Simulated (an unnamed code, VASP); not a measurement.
## Ga27HN27 (start site: H_i (antibonding, by N)) in two plane-wave programs

Aim: how closely do two programs agree when they are given the same cell, functional and k mesh? The cell is taken from a series of runs on this material, whose earlier steps may have relaxed, scaled, displaced or heated it; both programs get it as it stands.

Calculated with the unnamed code; plane waves, with VASP 6.6.1 beside it; r2SCAN.

### 1. Starting point

The cell holds 55 atoms: 27 Ga, 27 N and 1 H. Its edges and angles: a = 9.542 Å, b = 9.542 Å, c = 9.542 Å, α = 60.0°, β = 60.0°, γ = 60.0°. It derives from GaN (GaN (F-43m)). Nearest the centre at fractional (0.461, 0.284, 0.461): H55 at 0.15 Å, N41 at 0.88 Å, Ga23 at 2.02 Å, Ga15 at 2.02 Å, Ga14 at 2.03 Å, N47 at 2.41 Å, N39 at 2.41 Å, N38 at 2.42 Å.

Coordinates:

```
Ga N H
1.0
     0.00000    6.74729    6.74729
     6.74729    0.00000    6.74729
     6.74729    6.74729    0.00000
Ga N H
27 27 1
Direct
  0.99899 0.00048 0.99935
  0.00063 0.99859 0.33324
  0.99900 0.00047 0.66689
  0.00001 0.33239 0.00037
  0.00001 0.33238 0.33293
  0.99806 0.33375 0.66695
  0.99936 0.66690 0.99972
  0.99772 0.66819 0.33195
  0.99772 0.66819 0.66784
  0.33289 0.99859 0.00097
  0.33290 0.99858 0.33325
  0.33068 0.00115 0.66694
  0.33257 0.33238 0.00037
  0.32347 0.33409 0.32383
  0.32349 0.33408 0.68429
  0.33160 0.66819 0.99807
  0.33027 0.67421 0.33061
  0.33160 0.66818 0.66785
  0.66654 0.00047 0.99935
  0.66658 0.00115 0.33104
  0.66658 0.00116 0.66693
  0.66659 0.33375 0.99842
  0.68394 0.33408 0.32384
  0.66660 0.33375 0.66695
  0.66749 0.66820 0.99807
  0.66749 0.66819 0.33196
  0.66556 0.66832 0.66592
  0.08317 0.08235 0.08352
  0.08318 0.08235 0.41666
  0.08192 0.08462 0.74959
  0.08288 0.41635 0.08324
  0.07947 0.41846 0.41672
  0.07948 0.41846 0.75105
  0.08246 0.75056 0.08282
  0.08460 0.74632 0.41739
  0.08247 0.75055 0.74987
  0.41631 0.08235 0.08353
  0.41519 0.08496 0.41554
  0.41519 0.08495 0.75003
  0.41636 0.41846 0.07983
  0.42251 0.39742 0.42288
  0.41637 0.41845 0.75105
  0.41704 0.74632 0.08495
  0.41705 0.74631 0.41740
  0.41578 0.75211 0.74891
  0.74923 0.08462 0.08228
  0.74968 0.08495 0.41554
  0.74923 0.08462 0.74959
  0.75069 0.41846 0.07983
  0.75070 0.41845 0.41673
  0.74880 0.41859 0.74916
  0.74952 0.75055 0.08282
  0.74855 0.75212 0.41614
  0.74855 0.75212 0.74890
  0.46666 0.26496 0.46698
```

### 2. The unnamed code: single point, r2SCAN

The unnamed code runs on its PAW soft_1 files.

With cell and atoms fixed, the geometry can't cause a difference; cores, projectors, grids and the points listed under the comparison can.

Contents of input.yaml:

```yaml
crystal:
  checkpoint: "../qp1.relax.run"
  host: checkpoint
basis:
  ecutwfc: 500
  xc_grid: 2
hamiltonian:
  xc: r2scan
  pseudopotentials: { kind: paw, paw: { folder: soft_1 } }
kpoints:
  mp_grid: { grid: [2, 2, 2], shift: [0.5, 0.5, 0.5] }
scf:
  occupations: { method: fixed }
  max_iter: 80
output:
  forces: true
  eigenvalues: true
  charged_corrections: { defect_position: [0.460735, 0.284462, 0.460735] }
checkpoint:
  read: "../qp1.relax.run"
  write: "../qp1.point_neutral.run"
  compress: false
  write_wavefunctions: false
  write_every: 100000
magnetization:
  spin_polarized: true
  initial_magnetization: 1
  spin_locking: { lock_magnetization: hard }
```

Launch:

```bash
dft run input.yaml --threads 4 --pin off --max-ram 15073MiB --backend cpu --events-out ev --progress --plain --runs-dir out
```

Numbers of over 12 decimals in the logs are rounded to 6 here.

The log of the run:

```text
Warning: This run holds its total moment fixed (magnetization.spin_locking.lock_magnetization: hard) and mixes its density by anderson or broyden (scf.mixing.algorithm, typed or taken by auto). Slabs with a fixed moment have converged under broyden above another state at the same moment, at the default mixing steps and at smaller ones, and under scf.lower_state_search: standard, light or off a state that such a mixer [...]
checkpoint.read: the saved state was converged at a total charge of 1 e, and this run's is 0 e: a saved density that it takes is scaled to its electron count
crystal.checkpoint: the structure is that of <dir>, a `relax` run, at its step 6: its result, under r2scan at a charge of 1 e; 55 atoms read, 0 with a starting moment; this deck's charge is 0 e; crystal.structure_sha256 for this input is
Engine: dft, aarch64-unknown-linux-gnu
Pseudopotentials: kind: paw
Pseudopotential: Ga, paw, valence charge 13, recommended cutoff 500 eV (meta_gga), soft_1/Ga.paw
Pseudopotential: N, paw, valence charge 5, recommended cutoff 500 eV (meta_gga), soft_1/N.paw
Pseudopotential: H, paw, valence charge 1, recommended cutoff 500 eV (meta_gga), soft_1/H.paw
Functional definition: r2SCAN
  parameter k0 = 0.174
  parameter k1 = 0.065
  parameter a1 = 4.9479
  exchange = r2scan_x(k0 = k0, k1 = k1, a1 = a1)
  correlation = r2scan_c
Crystal: 55 atoms, lattice volume = 614.353 Å³
Basis set: ecut = 500 eV, 15593 PW (Γ), exchange–correlation on 144×144×144 points (8 copies of the dense FFT grid, shifted against one another)
Bands: 299, of which v1, the nominal top of the filled ones, is band 244 counted from 1 (243 counted from 0)
Symmetry: 1 space group operations
Space group: P1 (ITA 1), of the structure as read, at distance tolerance 8.5e-5 Å
Magnetic group: BNS 1.1 (UNI 1), of the structure as read, at distance tolerance 8.5e-5 Å
k-points: 4 of 8 (time reversal used)
Non-local potential: Ga, projectors of the file, l = 0: 2, l = 1: 2, l = 2: 3, l = 3: 1
Non-local potential: N, projectors of the file, l = 0: 2, l = 1: 2, l = 2: 1
Non-local potential: H, projectors of the file, l = 0: 2, l = 1: 1
PAW form: soft (Blöchl's): semilocal exchange-correlation on the pseudo side does not see the compensation charge
PAW frozen core: Ga, regenerated for the run's functional (the file was generated under x = pbe(κ = 0.804, μ = 0.219515), c = pbe(β = 0.066725))
PAW frozen core: N, regenerated for the run's functional (the file was generated under x = pbe(κ = 0.804, μ = 0.219515), c = pbe(β = 0.066725))
PAW one-centre angular grid: Ga, 590 points (default); XC on 160 Gauss nodes
PAW one-centre angular grid: N, 302 points (default); XC on 160 Gauss nodes
PAW one-centre angular grid: H, 302 points (default); XC on 160 Gauss nodes
Initial density: read from a saved state, or passed on in memory by an earlier SCF of this step, an earlier step, the calling program or the single point that the run made first
Starting moments: Σ|m| = 1 μB on 55 of 55 sites; this step starts from the density that it was given
Initial wavefunctions: those read from a saved state, or passed on in memory by an earlier step or the calling program
Functional: x = r2scan, c = r2scan; τ floored in thin density (d = 2e-4 eV/Å³)
iter 1 solved again at ethr=7.31e-5 eV; its pass at ethr=3.10e-3 eV (dr2=3.56e-1 eV) is discarded
SCF iter   1: F=—  HF=-112774.842153 eV  |F-HF|=—  |Δ(HF+E_count)|=         —  Δρ=5.60e-3 (↑5.60e-3 ↓4.98e-3)  dr2=3.41e-1  dr2_τ=1.28e-3  dr2_m=1.35e-2  M=1.000 μB ∫|m|=1.038 μB  β_m=0.30  ethr=7.31e-5  ⟨swp⟩=1.0  Hψ=6656  notcnv=0  defer=394
preconditioner: auto → Resta (q_TF=auto, 2.625 Å⁻¹)  ε∞=4.6  [insulator: Δε(μ)=0.320 eV  Ē_g=17.362 eV  n_scr=168 (ndim 8)  ℏωp=33.1 eV  f_vac=0.002  ε∞_Penn≈4.6]
spin=Collinear: Resta preconditioning applied to the charge; magnetization (m = ρ↑ − ρ↓) channel mixes plain (no charge-response kernel on spin).
SCF iter   2: F=—  HF=-112774.748968 eV  |F-HF|=—  |Δ(HF+E_count)|=   9.32e-2  Δρ=3.49e-3 (↑3.49e-3 ↓2.98e-3)  dr2=1.34e-1  dr2_τ=1.82e-4  dr2_m=8.07e-3  M=1.000 μB ∫|m|=1.048 μB  β_m=1.05  ethr=7.01e-5  ⟨swp⟩=3.0  Hψ=3422  notcnv=0  defer=428  κ⁻¹=1.0e0(r=1)
SCF iter   3: F=—  HF=-112774.704599 eV  |F-HF|=—  |Δ(HF+E_count)|=   4.44e-2  Δρ=4.64e-4 (↑4.64e-4 ↓4.27e-4)  dr2=6.47e-3  dr2_τ=2.05e-5  dr2_m=3.93e-5  M=1.000 μB ∫|m|=1.086 μB  β_m=1.20  ethr=2.75e-5  ⟨swp⟩=2.0  Hψ=3906  notcnv=0  defer=428  κ⁻¹=1.3e-2(r=2)
[...]
k-point 1 ↑: bands = [... 240 lower, 8.9380, 9.0745, 9.1885, 13.2189, 13.5247, 13.7941, 14.2472, 14.4597, ... 51 higher]
  k-point 2 ↑: bands = [... 240 lower, 8.9564, 9.0745, 9.2051, 13.2214, 13.5291, 13.7913, 14.2951, 14.4461, ... 51 higher]
  k-point 3 ↓: bands = [... 240 lower, 8.9771, 9.1079, 9.2283, 13.2997, 13.5863, 13.8704, 14.3320, 14.5256, ... 51 higher]
```

The job ended after 3.7 min (4 threads of Arm Neoverse V1, shared host; peak memory 4.9 GiB).

### 3. VASP: single point, r2SCAN

The same cell, functional and mesh now go to VASP, with its own data sets.

Lines of VASP's logs that name or quote its potential files are left out.

Contents of INCAR:

```
SYSTEM = Ga27HN27
PREC = Accurate
ENCUT = 580
EDIFF = 1E-06
NELM = 200
ISMEAR = 0
SIGMA = 0.01
LREAL = Auto
ALGO = Normal
METAGGA = R2SCAN
LASPH = .TRUE.
NBANDS = 282
ISPIN = 2
MAGMOM = 0 0 0 0 0 0 0 0 0 0 0 0 0 0 0 0 0.01 0 0 0 0 0 0 0 0 0 0 0.02 0.02 0.02 0.02 0.02 0.02 0.02 0.02 0.02 0.02 0.02 0.02 0.02 0.01 0.02 0.02 0.02 0.02 0.02 0.02 0.02 0.02 0.02 0.02 0.02 0.02 0.02 0
LORBIT = 11
LWAVE = .FALSE.
LCHARG = .FALSE.
ISIF = 2
ISYM = 0
NUPDOWN = 1
GGA_COMPAT = .FALSE.
LMIXTAU = .TRUE.
```

Contents of POSCAR:

```
Ga27HN27
1.0
    0.0000000000      6.7472908298      6.7472908298
    6.7472908298      0.0000000000      6.7472908298
    6.7472908298      6.7472908298      0.0000000000
Ga N H
27 27 1
Direct
    0.9989922418      0.0004794778      0.9993471918
    0.0006270014      0.9985884913      0.3332420867
    0.9989969648      0.0004727479      0.6668871612
    0.0000138052      0.3323860539      0.0003684064
    0.0000142611      0.3323789084      0.3329303982
    0.9980571723      0.3337513419      0.6669490558
    0.9993645421      0.6669012977      0.9997171102
    0.9977163349      0.6681935657      0.3319514690
    0.9977201400      0.6681918713      0.6678407873
    0.3328930377      0.9985893104      0.0009741148
    0.3328956522      0.9985816349      0.3332474878
    0.3306820471      0.0011505567      0.6669380562
    0.3325749217      0.3323781814      0.0003698287
    0.3234650831      0.3340858910      0.3238321807
    0.3234909850      0.3340792593      0.6842861872
    0.3315954976      0.6681911838      0.9980737529
    0.3302665016      0.6742096698      0.3306134180
    0.3316018755      0.6681825778      0.6678451459
    0.6665357265      0.0004745919      0.9993480403
    0.6665821154      0.0011527161      0.3310378042
    0.6665823453      0.0011576435      0.6669319285
    0.6665867325      0.3337509170      0.9984201916
    0.6839394195      0.3340839506      0.3238429275
    0.6665969786      0.3337467722      0.6669545780
    0.6674880453      0.6681952388      0.9980704322
    0.6674907617      0.6681874803      0.3319555057
    0.6655594981      0.6683215275      0.6659174510
    0.0831739336      0.0823514840      0.0835239512
    0.0831767455      0.0823472201      0.4166623703
    0.0819235820      0.0846166252      0.7495857624
    0.0828809080      0.4163528667      0.0832371352
    0.0794664399      0.4184592330      0.4167206986
    0.0794782819      0.4184615102      0.7510494118
    0.0824640052      0.7505563511      0.0828182303
    0.0846020876      0.7463151894      0.4173930097
    0.0824696818      0.7505523767      0.7498729128
    0.4163102482      0.0823469207      0.0835284560
    0.4151876060      0.0849579248      0.4155441037
    0.4151882917      0.0849504058      0.7500251478
    0.4163597258      0.4184559903      0.0798317324
    0.4225068796      0.3974201987      0.4228787447
    0.4163719446      0.4184469458      0.7510538099
    0.4170419538      0.7463173220      0.0849502784
    0.4170487970      0.7463139368      0.4174006137
    0.4157828480      0.7521141466      0.7489069587
    0.7492314200      0.0846156721      0.0822802048
    0.7496789078      0.0849542471      0.4155368653
    0.7492348608      0.0846151140      0.7495882007
    0.7506920303      0.4184638694      0.0798348173
    0.7506957518      0.4184511701      0.4167304190
    0.7488028614      0.4185945398      0.7491642249
    0.7495207255      0.7505537597      0.0828221029
    0.7485514804      0.7521173022      0.4161389091
    0.7485541753      0.7521249087      0.7489042353
    0.4666601744      0.2649615276      0.4669831671
```

Contents of KPOINTS:

```
Points of the shifted mesh
8
Reciprocal
 0.2500000000  0.2500000000  0.2500000000 1
 0.2500000000  0.2500000000  0.7500000000 1
 0.2500000000  0.7500000000  0.2500000000 1
 0.2500000000  0.7500000000  0.7500000000 1
 0.7500000000  0.2500000000  0.2500000000 1
 0.7500000000  0.2500000000  0.7500000000 1
 0.7500000000  0.7500000000  0.2500000000 1
 0.7500000000  0.7500000000  0.7500000000 1
```

The projector-augmented-wave data sets are Ga_d, N and H (PBE family, release 64).

Launch:

```bash
export OMP_NUM_THREADS=3
mpirun -np 1 vasp_std
```

The log of the run:

```text
[banner, memory and clock lines left out]
running    1 mpi-ranks, on    1 nodes
[...]
Offloading initialized ...    1 GPUs detected
[...]
|                                                                             |
|               ----> ADVICE to this user running VASP <----                  |
|                                                                             |
|     You enforced a specific xc type in the INCAR file but a different       |
|     [... a line on the potential file left out ...]
|     I HOPE YOU KNOW WHAT YOU ARE DOING!                                     |
|                                                                             |

 LDA part: xc-table for (None), standard interpolation
 POSCAR, INCAR and KPOINTS ok, starting setup
[...]
entering main loop
       N       E                     dE             d eps       ncg     rms          rms(c)
DAV:   1     0.975636050559E+04    0.97564E+04   -0.18865E+05  9240   0.354E+03
DAV:   2     0.198353638133E+04   -0.77728E+04   -0.74226E+04  9024   0.103E+03
DAV:   3    -0.327738564458E+03   -0.23113E+04   -0.21823E+04 10592   0.357E+02
DAV:   4    -0.678134609889E+03   -0.35040E+03   -0.33896E+03  9928   0.137E+02
[...]
DAV:  20    -0.591284537215E+03   -0.61641E-05   -0.43940E-06  8528   0.525E-02    0.136E-03
DAV:  21    -0.591284537624E+03   -0.40947E-06   -0.11522E-05  9320   0.225E-02    0.190E-03
DAV:  22    -0.591284537532E+03    0.91786E-07   -0.14639E-06  5408   0.569E-03
   1 F= -.59128454E+03 E0= -.59128454E+03  d E =-.229477E-14  mag=     1.0000
```

Parts of OUTCAR (step 3):

```text
  FREE ENERGIE OF THE ION-ELECTRON SYSTEM (eV)
  ---------------------------------------------------
  free  energy   TOTEN  =      -591.2845375323 eV

  energy  without entropy=     -591.2845375323  energy(sigma->0) =     -591.28453753

 magnetization (x)
# of ion       s       p       d       tot
------------------------------------------
    1        0.005   0.000  -0.000   0.005
    2        0.008   0.001  -0.000   0.009
    3        0.005   0.000  -0.000   0.005
    4        0.006   0.000  -0.000   0.006
    5        0.006  -0.000  -0.000   0.006
    6        0.005   0.000  -0.000   0.005
    7        0.006   0.001  -0.000   0.006
    8        0.006   0.000  -0.000   0.006
    9        0.005   0.000  -0.000   0.005
   10        0.008   0.001  -0.000   0.009
   11        0.009   0.001  -0.000   0.010
   12        0.005  -0.000  -0.000   0.005
   13        0.006  -0.000  -0.000   0.006
[...]
--------------------------------------------------
tot          0.431   0.269  -0.008   0.692

[... 1 further part left out ...]
```

The run ends at a pressure of 3.83 GPa, with forces up to 0.16 eV/Å.

### 4. Comparison

Known differences besides the potentials themselves: VASP starts from the moments at which the unnamed code ended; VASP keeps PBE cores, the unnamed code makes them for the functional; fixed occupations in the unnamed code, narrow Gaussian smearing in VASP; the cutoff is 500 eV in the unnamed code and 580 eV in VASP (PREC = Accurate, projectors in real space). Total energies have different zeros and are not compared.

The two programs side by side:

```tsv
quantity	unnamed code	VASP	difference
total moment, fixed by the input (μB)	1.00	1.00	0.00
```

Forces on 7 of the 55 atoms, those with the largest forces and the largest differences (eV/Å; atoms numbered as in POSCAR):

```tsv
atom	unnamed code x, y, z	VASP x, y, z
Ga14	0.033, 0.055, 0.033	0.039, 0.065, 0.040
Ga17	-0.048, 0.042, -0.048	-0.075, 0.082, -0.075
N35	0.063, -0.060, -0.034	0.067, -0.064, -0.045
N41	-0.056, 0.060, -0.055	-0.011, 0.016, -0.011
N43	-0.034, -0.060, 0.063	-0.044, -0.064, 0.066
N44	0.057, 0.041, 0.057	0.062, 0.053, 0.061
H55	-0.057, 0.051, -0.057	-0.096, 0.089, -0.096
```

The forces differ by 11 meV/Å r.m.s., which is 31.4 % of the r.m.s. force of 0.034 eV/Å (both taken over all components).

### 5. What came out

```json
{
 "r.m.s. force difference (single point, r2SCAN)": "11 meV/Å"
}
```

The r.m.s. force difference is 11 meV/Å (single point, r2SCAN), within the 12 meV/Å picked in this series as the mark of a large difference. Such differences can come from data sets, numerical settings and the points named under the comparisons, not from the functional's error against experiment.

[Lines on the potential files, build, host, timing and source positions are cut from VASP's logs without a mark.]

[Logs are printed without paths, hosts, clocks, repeated set-up lines and the standing remarks that a program may print on its own settings, such as how far it seeks lower states.]

[Hosts, paths, dates, database ids (printed as entryN), source tags and the programs' standing remarks are cut or masked in the printed files.]

[VASP runs that did not converge can be left out without a line of their own.]
